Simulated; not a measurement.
Input

```yaml
crystal:
  lattice:
    - [-3.1609076447, 3.0585834192, 1.5835363596]
    - [3.0585834192, -3.1609076447, 1.5835363596]
    - [3.0597429704, 3.0597429704, -1.7709433661]
  atoms:
    - { symbol: Cd, position: [0.996786126, 0.003213874, 1.0] }
    - { symbol: Cd, position: [0.753213874, 0.246786126, 0.5] }
hamiltonian:
  xc: blyp
  pseudopotentials:
    kind: paw
    paw:
      Cd: "pseudopotentials/Cd.paw"
basis:
  ecutwfc: 420
  fft_grid_basis: typed
kpoints:
  mp_grid: { grid: [13, 13, 9], shift: [0, 0, 0] }
magnetization:
  spin_polarized: false
scf:
  occupations: { method: fermi_dirac, width: 0.1 }
  lower_state_search: "off"
output:
  stress: true
  write_density: true
  write_potential: true
  elf: true
  volumetric_format: npy
```

and its output:

```
Engine: dft, aarch64-unknown-linux-gnu
Pseudopotentials: kind: paw
Pseudopotential: Cd, paw, valence charge 20, recommended cutoff 420 eV (normal) 
Functional definition: BLYP
  parameter beta = 0.0042
  parameter a = 0.04918
  parameter b = 0.132
  parameter c = 0.2533
  parameter d = 0.349
  exchange = b88_x(beta = beta)
  correlation = lyp_c(a = a, b = b, c = c, d = d)
Crystal: 2 atoms, lattice volume = 59.142 Å³
Basis set: ecut = 420 eV, 1167 PW (Γ), exchange–correlation on 64×64×64 points (8 copies of the dense FFT grid, shifted against one another)
Bands: 24, of which v1, the nominal top of the filled ones, is band 20 counted from 1 (19 counted from 0)
Symmetry: 4 space group operations
Space group: C2/c (ITA 15), of the structure as read, at distance tolerance 3.9e-5 Å
k-points: 413 of 1521
Non-local potential: Cd, projectors of the file, l = 0: 3, l = 1: 2, l = 2: 2, l = 3: 1
PAW form: soft (Blöchl's): semilocal exchange-correlation on the pseudo side does not see the compensation charge
PAW frozen core: Cd, regenerated for the run's functional, and the local potential with it (the file was generated under x = pbe(κ = 0.804, μ = 0.2195149727645171), c = pbe(β = 0.06672455060314922))
PAW one-centre angular grid: Cd, 590 points (default); XC on 64 Gauss nodes
Initial density: superposition of atomic densities (neutral atoms: chi_scale 0, normalization atom), corrected by the library's trained network
Initial wavefunctions: pseudopotential atomic-orbital guess
Functional: x = b88, c = lyp
SCF iter   1: F=—  HF=-16540.152272 eV  |F-HF|=—  |Δ(HF+E_count)|=         —  Δρ=5.08e-3  dr2=1.19e-2  ethr=1.77e-3  ⟨swp⟩=5.3  Hψ=38427  notcnv=0
SCF iter   2: F=—  HF=-16540.152971 eV  |F-HF|=—  |Δ(HF+E_count)|=   6.99e-4  Δρ=3.05e-3  dr2=6.11e-3  ethr=2.97e-5  ⟨swp⟩=1.4  Hψ=13553  notcnv=0
SCF iter   3: F=—  HF=-16540.153773 eV  |F-HF|=—  |Δ(HF+E_count)|=   8.02e-4  Δρ=1.11e-3  dr2=9.66e-4  ethr=1.53e-5  ⟨swp⟩=1.1  Hψ=9970  notcnv=0
SCF iter   4: F=—  HF=-16540.154055 eV  |F-HF|=—  |Δ(HF+E_count)|=   2.83e-4  Δρ=2.79e-4  dr2=2.72e-5  ethr=2.41e-6  ⟨swp⟩=2.9  Hψ=15086  notcnv=0
SCF iter   5: F=—  HF=-16540.154108 eV  |F-HF|=—  |Δ(HF+E_count)|=   5.24e-5  Δρ=6.47e-5  dr2=2.94e-6  ethr=6.81e-8  ⟨swp⟩=2.2  Hψ=14462  notcnv=0
SCF iter   6: F=—  HF=-16540.154113 eV  |F-HF|=—  |Δ(HF+E_count)|=   4.67e-6  Δρ=1.91e-5  dr2=2.96e-7  ethr=7.36e-9  ⟨swp⟩=2.0  Hψ=13420  notcnv=0
SCF iter   7: F=-16540.154113 eV  HF=-16540.154113 eV  |F-HF|=2.00e-8  |Δ(HF+E_count)|=   2.01e-7  Δρ=6.11e-6  dr2=2.70e-8  ethr=2.50e-10  ⟨swp⟩=9.0  Hψ=60622  notcnv=0
SCF 1 converged in 7 iterations: F = -16540.154113 eV  dr2 = 2.70e-8
SCF converged after 7 iterations
Free energy (F): -16540.154113 eV
Harris-Foulkes:  -16540.154113 eV  (|F-HF|=2.00e-8)
Internal energy: -16540.130473 eV  (E = F + TS)
E sigma→0 (E₀):  -16540.142293 eV
Entropy (-TS):   -0.023639 eV (-11.820 meV/atom)
Fermi energy:    9.946766 eV
--- Per-component energies (eV) ---
  E_band       = -958.695997
  E_kinetic    = 1010.351602
  E_local      = -6956.481747  (includes V_loc(G=0)·N_el)
  E_nonlocal   = 57.859871
  E_hartree    = 3218.383386
  E_xc         = -349.406351
  E_vxc        = -436.545208  (∫ρ·V_xc dr)
  E_paw        = -8199.660892  (= ΣΔE_a)
  E_vpaw       = -1070.651703  (= ΣTr[D̂ρ^β])
  E_aug_tail   = 0.000024  (compensation charges beyond the density's cutoff)
  E_ewald      = -5321.337365
  E_core_change = 0.160998  (= ΣΔE_core)
  E_smearing   = -0.023639  (= −TS)
  E_closure    = 0.000000  (closes the sum)
  Σ components = -16540.154113   (vs F -16540.154113, Δ=0.00e0)
--- Stress (GPa, compression-positive) ---
        0.120902       0.011601       0.027431
        0.011601       0.120902       0.027431
        0.027431       0.027431      -0.161975
  P = ⅓ Tr σ = 0.0266 GPa (0.266 kbar)
--- Band table (eV; the first three rows and the last of 413) ---
  k-point 0: bands = ["-92.6951", "-92.6935", "-53.7387", "-53.7386", "-53.7250", "-53.7239", "-53.7229", "-53.7225", "0.8950", "1.0070", "1.0143", "1.0212", "1.6048", "1.6072", "1.6240", "1.6280", "1.7515", "1.9607", "3.0888", "11.1265", "11.1716", "11.6346", "15.9625", "19.2358"]
  k-point 1: bands = ["-92.6950", "-92.6936", "-53.7383", "-53.7382", "-53.7254", "-53.7248", "-53.7225", "-53.7225", "0.9120", "1.0029", "1.0163", "1.0441", "1.5853", "1.5964", "1.6383", "1.6491", "1.7361", "1.9296", "3.2010", "9.9701", "11.2821", "12.5039", "16.5569", "18.5996"]
  k-point 2: bands = ["-92.6949", "-92.6937", "-53.7372", "-53.7371", "-53.7266", "-53.7264", "-53.7224", "-53.7221", "0.9523", "0.9923", "1.0247", "1.1178", "1.5453", "1.5918", "1.6480", "1.6813", "1.6916", "1.8544", "3.5409", "8.5061", "11.7369", "13.1949", "17.2503", "17.4532"]
  k-point 412: bands = ["-92.6943", "-92.6943", "-53.7399", "-53.7396", "-53.7239", "-53.7233", "-53.7227", "-53.7225", "0.9827", "1.0025", "1.2217", "1.2430", "1.4807", "1.4964", "1.6120", "1.6171", "1.6408", "1.6531", "6.7713", "7.2055", "8.5402", "8.9758", "19.5479", "19.8072"]
```

The BLYP equation of state behind this (2 atoms in its input) took 13 s of wall time on 2 threads of Arm Neoverse V2. The host was shared with other jobs. The program was a development build.
